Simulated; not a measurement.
Theory: DFT PBE, scalar-relativistic, plane waves, PAW. The screen uses 420 eV, coarse Γ-centred meshes (up to 0.6 Å⁻¹ on the start cell), Gaussian smearing of 0.15 eV, tolerances of 0.08 eV/Å and 0.8 GPa and 16 steps at most, with the symmetry of each start kept. No spin polarisation. Energies are free energies per atom, good to about 0.1 eV/atom between metallic cells, end volumes are rough, and groups of ends are read at 0.1 Å.

Two trial cells of NbWS₄, not yet relaxed:

A.

```yaml
crystal:
  lattice:
    - [5.63000, 0.00000, 0.00000]
    - [0.00000, 3.25000, 0.00000]
    - [-1.87681, 0.00000, 6.65024]
  atoms:
    - { symbol: Nb, position: [0.00000, 0.00000, 0.00000] }
    - { symbol: W, position: [0.50000, 0.50000, 0.00000] }
    - { symbol: S, position: [0.75500, 0.50000, 0.76400] }
    - { symbol: S, position: [0.91200, 0.50000, 0.23600] }
    - { symbol: S, position: [0.25500, 0.00000, 0.76400] }
    - { symbol: S, position: [0.41200, 0.00000, 0.23600] }
```

B.

```yaml
crystal:
  lattice:
    - [3.29582, 0.00000, 0.00000]
    - [0.00000, 3.29582, 0.00000]
    - [0.00000, 0.00000, 12.64330]
  atoms:
    - { symbol: Nb, position: [0.50000, 0.50000, 0.50000] }
    - { symbol: W, position: [0.00000, 0.00000, 0.00000] }
    - { symbol: S, position: [0.50000, 0.50000, 0.18097] }
    - { symbol: S, position: [0.00000, 0.00000, 0.65245] }
    - { symbol: S, position: [0.00000, 0.00000, 0.34755] }
    - { symbol: S, position: [0.50000, 0.50000, 0.81903] }
```

Task: Compare their energies before and after the relaxation.

Result: As given, A is lower by 2.00 eV/atom. Relaxed, A is lower by 0.38 eV/atom, so the order holds. A goes from Pm at 20.3 Å³/atom to Pm at 21.4 Å³/atom and gains 0.01 eV/atom. B goes from P4/mmm at 22.9 Å³/atom to P4/mmm at 19.6 Å³/atom and gains 1.62 eV/atom. The closest pair in A goes from Nb–S and W–S at 2.45 Å to W–S at 2.42 Å. The closest pair in B goes from Nb–S at 3.02 Å to W–S at 2.57 Å. At the end: counting S atoms around Nb and W (those within 1.25 times the shortest such distance or 1.15 times the sum of covalent radii), A has Nb 6, W 6 and B has Nb 8, W 8.

No dispersion correction is applied, so the spacing and binding between layers, chains or molecules are poorly described (Pm, P4/mmm), and this can change margins and order among such cells. Spin–orbit coupling, which can matter for W, is left out.

Cost: of two of the runs behind this (PBE cell relaxation; inputs of 6 atoms), the shorter needed 72 s of wall time and the longer 87 s, on one thread of Intel Xeon at 2.5 GHz (Skylake/Cascade Lake). Launch command: `dft run input.yaml --threads 1 --pin off --max-ram 2560MiB --backend cpu --events-out ev --progress --plain --runs-dir out`. The hosts were shared, and the program was a development build.
